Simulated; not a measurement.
**MoCl4 (element-swapped structure): how the settings move a single-point run**

Aim: see which settings change the result for MoCl4 (element-swapped structure), by how much, and at what cost.

Computed with an electronic-structure code (reference: DFT r2SCAN, plane waves, PAW, scalar-relativistic, no spin polarisation, unless a step's input says otherwise).

### 1 The starting structure

The structure is monoclinic, space group C2/m (No. 12). Conventional cell: a = 11.832 Å, b = 6.738 Å, c = 8.100 Å, α = 90.00°, β = 131.53°, γ = 90.00°. Cl (site symmetry m) is surrounded by 2 Mo at 2.51 Å. Cl (site symmetry m) is surrounded by 2 Mo at 2.41 Å. Cl (site symmetry 1) is surrounded by 1 Mo at 2.28 Å. Mo (site symmetry 2) is surrounded by 6 Cl at 2.28 to 2.51 Å.

Structure file:

```
Cl Mo
1.0
     0.00000    6.73765    0.00000
     5.91620   -3.36883    0.00000
    -0.54600    3.36883   -6.06351
Cl Mo
8 2
Direct
  0.18710 0.21050 0.83630
  0.81290 0.78950 0.16370
  0.28710 0.75970 0.18550
  0.71290 0.24030 0.81450
  0.27920 0.74430 0.69830
  0.23320 0.25570 0.30170
  0.72080 0.25570 0.30170
  0.76680 0.74430 0.69830
  0.27974 0.00000 0.00000
  0.72026 0.00000 0.00000
```

### 2 Reference

Input file input.yaml:

```yaml
crystal:
  lattice:
    - [0.0, 6.737652, 0.0]
    - [5.916205, -3.368826, 0.0]
    - [-0.546003, 3.368826, -6.063509]
  atoms:
    - { symbol: Cl, position: [0.1871, 0.2105, 0.8363] }
    - { symbol: Cl, position: [0.8129, 0.7895, 0.1637] }
    - { symbol: Cl, position: [0.2871, 0.7597, 0.1855] }
    - { symbol: Cl, position: [0.7129, 0.2403, 0.8145] }
    - { symbol: Cl, position: [0.2792, 0.7443, 0.6983] }
    - { symbol: Cl, position: [0.2332, 0.2557, 0.3017] }
    - { symbol: Cl, position: [0.7208, 0.2557, 0.3017] }
    - { symbol: Cl, position: [0.7668, 0.7443, 0.6983] }
    - { symbol: Mo, position: [0.27974, 0.0, 0.0] }
    - { symbol: Mo, position: [0.72026, 0.0, 0.0] }
  symmetry: { tolerance: 0.0003 }
kpoints:
  mp_grid: { grid: [4, 4, 4], shift: [0, 0, 0] }
magnetization:
  spin_polarized: false
scf:
  occupations: { method: cold, width: 0.1084 }
hamiltonian:
  pseudopotentials: { kind: paw }
  xc: r2scan
basis:
  ecutwfc: 500
output:
  forces: true
  stress: true
  eigenvalues: true
```

Command:

```bash
$ dft run input.yaml --threads 1 --pin off --max-ram 2560MiB --backend cpu --events-out ev --progress --plain --runs-dir out
```

The program printed (excerpt; [...] marks lines left out):

```text
Warning: RAYON_NUM_THREADS=1 ignored (pool sized by the plan → 1); use --threads N
[...]
Pseudopotentials: kind: paw
Pseudopotential: Cl, paw, valence charge 7, recommended cutoff 500 eV (meta_gga), Cl.paw
Pseudopotential: Mo, paw, valence charge 14, recommended cutoff 500 eV (meta_gga), Mo.paw
Functional definition: r2SCAN
[...]
Crystal: 10 atoms, lattice volume = 241.700 Å³
Basis set: ecut = 500 eV, 6147 PW (Γ), exchange–correlation on 200×200×216 points (64 copies of the dense FFT grid, shifted against one another)
Bands: 52, of which v1, the nominal top of the filled ones, is band 42 counted from 1 (41 counted from 0)
Symmetry: 4 space group operations
Space group: C2/m (ITA 12), of the structure as read, at distance tolerance 1.9e-3 Å
k-points: 24 of 64
[...]
SCF iter   1: F=—  HF=-18613.844200 eV  |F-HF|=—  |Δ(HF+E_count)|=         —  Δρ=1.71e-2  dr2=8.02e-1  dr2_τ=1.78e-1  ethr=1.77e-3  ⟨swp⟩=8.2  Hψ=5141  notcnv=0
[...]
SCF iter   9: F=-18613.784651 eV  HF=-18613.784651 eV  |F-HF|=7.28e-12  |Δ(HF+E_count)|=   1.59e-7  S|Δr|=    0.00e0  Δρ=4.89e-6  dr2=6.21e-8  dr2_τ=4.20e-9  ethr=1.19e-10  ⟨swp⟩=13.9  Hψ=6070  notcnv=0
[...]
SCF converged after 9 iterations
Stability not checked: this state was not tested for a lower state beside it, because cold or Methfessel-Paxton smearing, or corrected tetrahedra, fill the levels in a way that the test cannot read (fill_not_monotonic; see scf.lower_state_search)
Free energy (F): -18613.784651 eV
[...]
E sigma→0 (E₀):  -18613.783141 eV
Entropy (-TS):   -0.004531 eV (-0.453 meV/atom)
Fermi energy:    4.954263 eV
Step filling:    the computed levels leave a gap of 0.0027 eV = 0.0 smearing widths at the electron count; against every level under it full and every level over it empty, smearing changes F+E_penalty+E_count by -3.445 meV and its σ→0 estimate by -1.935 meV
[...]
--- Forces (eV/Å), atoms counted from 1 ---
  atom   1  Cl    -0.27524115     0.00000000    -0.22849369
  atom   2  Cl     0.27524115    -0.00000000     0.22849369
  atom   3  Cl     0.24189622    -0.00000000     0.17806171
  atom   4  Cl    -0.24189622     0.00000000    -0.17806171
  atom   5  Cl    -0.03132708     0.18767269     0.03181781
  atom   6  Cl     0.03132708     0.18767269    -0.03181781
  atom   7  Cl     0.03132708    -0.18767269    -0.03181781
  atom   8  Cl    -0.03132708    -0.18767269     0.03181781
[...]
--- Stress (GPa, compression-positive) ---
       -0.435121       0.000000      -0.904030
        0.000000      -4.464634       0.000000
       -0.904030       0.000000       0.119346
  P = ⅓ Tr σ = -1.5935 GPa (-15.935 kbar)
--- Band table (eV; the first three rows and the last of 24) ---
[...]
```

Run time: 26 s. Hardware: 1 thread of Intel Xeon 6975P-C (Granite Rapids), shared host; peak memory 1.2 GiB.

### 3 Changing settings: mp_grid.grid [2, 2, 2]

input.yaml: that of step 2 with these lines changed.

```diff
@@ -18,3 +18,3 @@
 kpoints:
-  mp_grid: { grid: [4, 4, 4], shift: [0, 0, 0] }
+  mp_grid: { grid: [2, 2, 2], shift: [0, 0, 0] }
 magnetization:
```

Command:

```bash
$ dft run input.yaml --threads 1 --pin off --max-ram 2560MiB --backend cpu --events-out ev --progress --plain --runs-dir out
```

The program printed:

```text
Warning: RAYON_NUM_THREADS=1 ignored (pool sized by the plan → 1); use --threads N
Engine: dft, x86_64-unknown-linux-gnu
[... 4 set-up lines as earlier in the session ...]
  parameter k0 = 0.174
  parameter k1 = 0.065
  parameter a1 = 4.9479
  exchange = r2scan_x(k0 = k0, k1 = k1, a1 = a1)
  correlation = r2scan_c
Crystal: 10 atoms, lattice volume = 241.700 Å³
Basis set: ecut = 500 eV, 6147 PW (Γ), exchange–correlation on 200×200×216 points (64 copies of the dense FFT grid, shifted against one another)
Bands: 52, of which v1, the nominal top of the filled ones, is band 42 counted from 1 (41 counted from 0)
[... 2 set-up lines as earlier in the session ...]
k-points: 6 of 8
Non-local potential: Cl, projectors of the file, l = 0: 2, l = 1: 2, l = 2: 2
Non-local potential: Mo, projectors of the file, l = 0: 3, l = 1: 2, l = 2: 2, l = 3: 1
PAW form: soft (Blöchl's): semilocal exchange-correlation on the pseudo side does not see the compensation charge
PAW frozen core: Cl, regenerated for the run's functional (the file was generated under x = pbe(κ = 0.804, μ = 0.2195149727645171), c = pbe(β = 0.06672455060314922))
PAW frozen core: Mo, regenerated for the run's functional (the file was generated under x = pbe(κ = 0.804, μ = 0.2195149727645171), c = pbe(β = 0.06672455060314922))
PAW one-centre angular grid: Cl, 302 points (default); XC on 160 Gauss nodes
PAW one-centre angular grid: Mo, 590 points (default); XC on 160 Gauss nodes
Initial density: superposition of atomic densities (neutral atoms: chi_scale 0, normalization atom), corrected by the library's trained network
Initial wavefunctions: pseudopotential atomic-orbital guess
Functional: x = r2scan, c = r2scan; τ floored in thin density (d = 2e-4 eV/Å³)
SCF iter   1: F=—  HF=-18613.828165 eV  |F-HF|=—  |Δ(HF+E_count)|=         —  Δρ=1.63e-2  dr2=8.10e-1  dr2_τ=1.77e-1  ethr=1.77e-3  ⟨swp⟩=8.8  Hψ=1289  notcnv=0
preconditioner: auto → LDOS  [insulator: Δε(μ)=0.156 eV  Ē_g=9.662 eV  σ=0.108 eV  W_gap=0.84  n_scr=50 (ndim 8)  ℏωp=19.7 eV  f_vac=0.053  D(μ)=4.14/eV (n_scr^D=16)  ε∞_Penn≈5.2  β→1.0]
SCF iter   2: F=—  HF=-18613.778188 eV  |F-HF|=—  |Δ(HF+E_count)|=   5.00e-2  S|Δr|=    0.00e0  Δρ=6.89e-3  dr2=7.62e-2  dr2_τ=2.46e-2  ethr=9.64e-4  ⟨swp⟩=3.0  Hψ=649  notcnv=0  defer=12
SCF iter   3: F=—  HF=-18613.773575 eV  |F-HF|=—  |Δ(HF+E_count)|=   4.61e-3  S|Δr|=    0.00e0  Δρ=4.15e-3  dr2=6.27e-2  dr2_τ=1.75e-3  ethr=9.07e-5  ⟨swp⟩=2.0  Hψ=578  notcnv=0  defer=12
SCF iter   4: F=—  HF=-18613.767432 eV  |F-HF|=—  |Δ(HF+E_count)|=   6.14e-3  S|Δr|=    0.00e0  Δρ=2.04e-3  dr2=1.75e-2  dr2_τ=1.95e-4  ethr=7.46e-5  ⟨swp⟩=1.0  Hψ=300  notcnv=0
automatic band count: iteration 4 solves 50 bands in place of 52: the levels show a gap, and the empty bands left out lie too high to hold charge; the band table lists the bands solved (type scf.n_extra_bands for more)
SCF iter   5: F=—  HF=-18613.765006 eV  |F-HF|=—  |Δ(HF+E_count)|=   2.43e-3  S|Δr|=    0.00e0  Δρ=6.10e-4  dr2=1.95e-3  dr2_τ=7.63e-5  ethr=2.09e-5  ⟨swp⟩=3.0  Hψ=549  notcnv=0
SCF iter   6: F=—  HF=-18613.764701 eV  |F-HF|=—  |Δ(HF+E_count)|=   3.05e-4  S|Δr|=    0.00e0  Δρ=2.25e-4  dr2=8.62e-5  dr2_τ=8.44e-6  ethr=2.32e-6  ⟨swp⟩=2.2  Hψ=404  notcnv=0
SCF iter   7: F=—  HF=-18613.764589 eV  |F-HF|=—  |Δ(HF+E_count)|=   1.11e-4  S|Δr|=    0.00e0  Δρ=4.19e-5  dr2=4.23e-6  dr2_τ=6.23e-7  ethr=1.03e-7  ⟨swp⟩=2.0  Hψ=449  notcnv=0
SCF iter   8: F=—  HF=-18613.764590 eV  |F-HF|=—  |Δ(HF+E_count)|=   9.55e-7  S|Δr|=    0.00e0  Δρ=1.68e-5  dr2=5.93e-7  dr2_τ=7.40e-8  ethr=5.04e-9  ⟨swp⟩=2.0  Hψ=507  notcnv=0
SCF iter   9: F=-18613.764591 eV  HF=-18613.764591 eV  |F-HF|=2.81e-8  |Δ(HF+E_count)|=   2.26e-7  S|Δr|=    0.00e0  Δρ=4.80e-6  dr2=4.23e-8  dr2_τ=4.37e-9  ethr=1.19e-10  ⟨swp⟩=6.0  Hψ=1331  notcnv=0
SCF 1 converged in 9 iterations: F = -18613.764591 eV  dr2 = 4.23e-8
SCF converged after 9 iterations
Stability not checked: this state was not tested for a lower state beside it, because cold or Methfessel-Paxton smearing, or corrected tetrahedra, fill the levels in a way that the test cannot read (fill_not_monotonic; see scf.lower_state_search)
Free energy (F): -18613.764591 eV
Harris-Foulkes:  -18613.764591 eV  (|F-HF|=2.81e-8)
Internal energy: -18613.764871 eV  (E = F + TS)
E sigma→0 (E₀):  -18613.764684 eV
Entropy (-TS):   0.000280 eV (0.028 meV/atom)
Fermi energy:    4.940088 eV
Step filling:    the computed levels leave a gap of 0.0096 eV = 0.1 smearing widths at the electron count; against every level under it full and every level over it empty, smearing changes F+E_penalty+E_count by -2.361 meV and its σ→0 estimate by -2.454 meV
--- Per-component energies (eV) ---
  E_band       = -758.923263
  E_kinetic    = 2153.419152
  E_local      = -6098.947123  (includes V_loc(G=0)·N_el)
  E_nonlocal   = 509.602007
  E_hartree    = 2206.507035
  E_xc         = -1182.430970
  E_vxc        = -1577.756834  (∫ρ·V_xc dr)
  E_paw        = -11763.725324  (= ΣΔE_a)
  E_vpaw       = -247.284988  (= ΣTr[D̂ρ^β])
  E_aug_tail   = 0.000296  (compensation charges beyond the density's cutoff)
  E_vtau       = 89.036498  (kinetic-family band-sum trace: ∫τ·v_τ [+ j·A + Jᵃ·Aᵃ] dr)
  E_ewald      = -4436.656282
  E_core_change = -1.533662  (= ΣΔE_core)
  E_smearing   = 0.000280  (= −TS)
  E_closure    = 0.000000  (closes the sum)
  Σ components = -18613.764591   (vs F -18613.764591, Δ=0.00e0)
--- Forces (eV/Å), atoms counted from 1 ---
  atom   1  Cl    -0.29692883     0.00000000    -0.24719949
  atom   2  Cl     0.29692883    -0.00000000     0.24719949
  atom   3  Cl     0.27063109    -0.00000000     0.19821463
  atom   4  Cl    -0.27063109     0.00000000    -0.19821463
  atom   5  Cl    -0.03655875     0.21008332     0.04681279
  atom   6  Cl     0.03655875     0.21008332    -0.04681279
  atom   7  Cl     0.03655875    -0.21008332    -0.04681279
  atom   8  Cl    -0.03655875    -0.21008332     0.04681279
  atom   9  Mo     0.00000000     1.34207728     0.00000000
  atom  10  Mo    -0.00000000    -1.34207728    -0.00000000
  max |Σ_I F_I| component: 6.94e-18 eV/Å
--- Stress (GPa, compression-positive) ---
       -0.439213       0.000000      -1.045983
        0.000000      -4.393909       0.000000
       -1.045983       0.000000       0.181206
  P = ⅓ Tr σ = -1.5506 GPa (-15.506 kbar)
--- Band table (eV; the first three rows and the last of 6) ---
  k-point 0: bands = ["-59.5106", "-59.4870", "-32.9474", "-32.9036", "-32.8687", "-32.8443", "-32.7650", "-32.4974", "-12.3785", "-12.0052", "-11.4029", "-11.2418", "-11.0049", "-10.9143", "-10.7742", "-10.4792", "-1.6394", "-1.4968", "-0.9151", "-0.9117", "-0.7187", "-0.6837", "-0.5399", "-0.4929", "-0.3292", "-0.0444", "0.4823", "0.8740", "1.2703", "1.3346", "1.7305", "1.7445", "1.8257", "2.2690", "2.3395", "2.3751", "2.5558", "2.7260", "2.8823", "3.2052", "3.2567", "4.5962", "4.9884", "5.0977", "5.7335", "5.7832", "6.9437", "7.4499", "7.8556", "8.0215"]
  k-point 1: bands = ["-59.5106", "-59.4870", "-32.9475", "-32.9036", "-32.8688", "-32.8443", "-32.7650", "-32.4974", "-12.2992", "-12.0185", "-11.3879", "-11.2724", "-11.0151", "-10.8791", "-10.8630", "-10.5276", "-1.6007", "-1.3165", "-0.9347", "-0.5547", "-0.5333", "-0.5242", "-0.2719", "-0.1289", "-0.0545", "-0.0257", "0.3402", "1.0353", "1.2161", "1.2173", "1.2494", "1.3213", "1.3312", "1.9139", "1.9751", "2.2264", "2.4258", "2.4758", "2.4957", "3.2086", "3.2790", "4.7549", "4.9551", "5.3385", "5.6708", "5.8134", "6.9560", "7.4582", "7.8103", "7.9543"]
  k-point 2: bands = ["-59.5106", "-59.4870", "-32.9475", "-32.9036", "-32.8688", "-32.8443", "-32.7651", "-32.4974", "-12.2626", "-12.0240", "-11.4363", "-11.2715", "-11.0294", "-10.8535", "-10.8367", "-10.5552", "-1.6737", "-1.3212", "-0.9458", "-0.5133", "-0.5092", "-0.4429", "-0.2445", "-0.1513", "-0.0786", "-0.0005", "0.0386", "1.1008", "1.1846", "1.2167", "1.2361", "1.3624", "1.5932", "1.7020", "2.1299", "2.2574", "2.2672", "2.6502", "2.6987", "3.1928", "3.2768", "4.6913", "4.9647", "5.2768", "5.6683", "5.8184", "6.9320", "7.4045", "8.0201", "8.1344"]
  k-point 5: bands = ["-59.5097", "-59.4879", "-32.9431", "-32.9080", "-32.8673", "-32.8458", "-32.7422", "-32.5212", "-12.1448", "-12.0082", "-11.5985", "-11.2460", "-11.0245", "-10.8685", "-10.7376", "-10.6783", "-1.2325", "-1.0201", "-0.7861", "-0.6172", "-0.3866", "-0.3121", "-0.2545", "-0.1148", "-0.0472", "0.0320", "0.2185", "0.3376", "0.5031", "1.0024", "1.1812", "1.3757", "1.9592", "1.9699", "2.1320", "2.1388", "2.3156", "2.3907", "2.6137", "2.7518", "3.3054", "4.8196", "5.0534", "5.1703", "5.4295", "5.7185", "6.3699", "7.4233", "8.2513", "8.3268"]
```

Wall time 13 s (1 thread of Intel Xeon 6975P-C (Granite Rapids), shared host); peak memory 1.1 GiB.

Changing the k-point mesh moves the energy by +2.0 meV/atom, and the largest force goes from 1.37 to 1.34 eV/Å. The energy is not variational in the mesh, so the sign tells nothing. Cost: 13 s against 26 s.

### 4 Changing settings: preconditioner local_kerker, accuracy low

input.yaml: that of step 2 with these lines changed.

```diff
@@ -23,2 +23,3 @@
   occupations: { method: cold, width: 0.1084 }
+  mixing: { preconditioner: local_kerker }
 hamiltonian:
@@ -32 +33,2 @@
   eigenvalues: true
+accuracy: low
```

Command:

```bash
$ dft run input.yaml --threads 1 --pin off --max-ram 2560MiB --backend cpu --events-out ev --progress --plain --runs-dir out
```

The program printed (excerpt; [...] marks lines left out):

```text
settings of this run that can trade accuracy for cost: accuracy: low. Do not mix this run's numbers with those of runs without the same settings; the input reference describes each key
Warning: RAYON_NUM_THREADS=1 ignored (pool sized by the plan → 1); use --threads N
[...]
[... 4 set-up lines as earlier in the session ...]
[...]
Crystal: 10 atoms, lattice volume = 241.700 Å³
Basis set: ecut = 500 eV, 6147 PW (Γ), exchange–correlation on 150×150×162 points (27 copies of the dense FFT grid, shifted against one another)
Bands: 52, of which v1, the nominal top of the filled ones, is band 42 counted from 1 (41 counted from 0)
[... 1 set-up line as earlier in the session ...]
[...]
--- Forces (eV/Å), atoms counted from 1 ---
  atom   1  Cl    -0.27528370     0.00000000    -0.22850429
  atom   2  Cl     0.27528370    -0.00000000     0.22850429
  atom   3  Cl     0.24185947    -0.00000000     0.17801628
  atom   4  Cl    -0.24185947     0.00000000    -0.17801628
  atom   5  Cl    -0.03127671     0.18765801     0.03176652
  atom   6  Cl     0.03127671     0.18765801    -0.03176652
  atom   7  Cl     0.03127671    -0.18765801    -0.03176652
  atom   8  Cl    -0.03127671    -0.18765801     0.03176652
[...]
--- Stress (GPa, compression-positive) ---
       -0.435046       0.000000      -0.903987
        0.000000      -4.465014       0.000000
       -0.903986       0.000000       0.119434
  P = ⅓ Tr σ = -1.5935 GPa (-15.935 kbar)
--- Band table (eV; the first three rows and the last of 24) ---
[...]
settings of this run that can trade accuracy for cost: accuracy: low. Do not mix this run's numbers with those of runs without the same settings; the input reference describes each key
```

It took 17 s on 1 thread of Intel Xeon 6975P-C (Granite Rapids), shared host; peak memory 0.88 GiB.

Changing the mixing and accuracy level leaves the energy as it was (0.0 meV/atom). Cost: 7 SCF cycles against 9, 17 s against 26 s.

(Continued in part 2 of 2.)
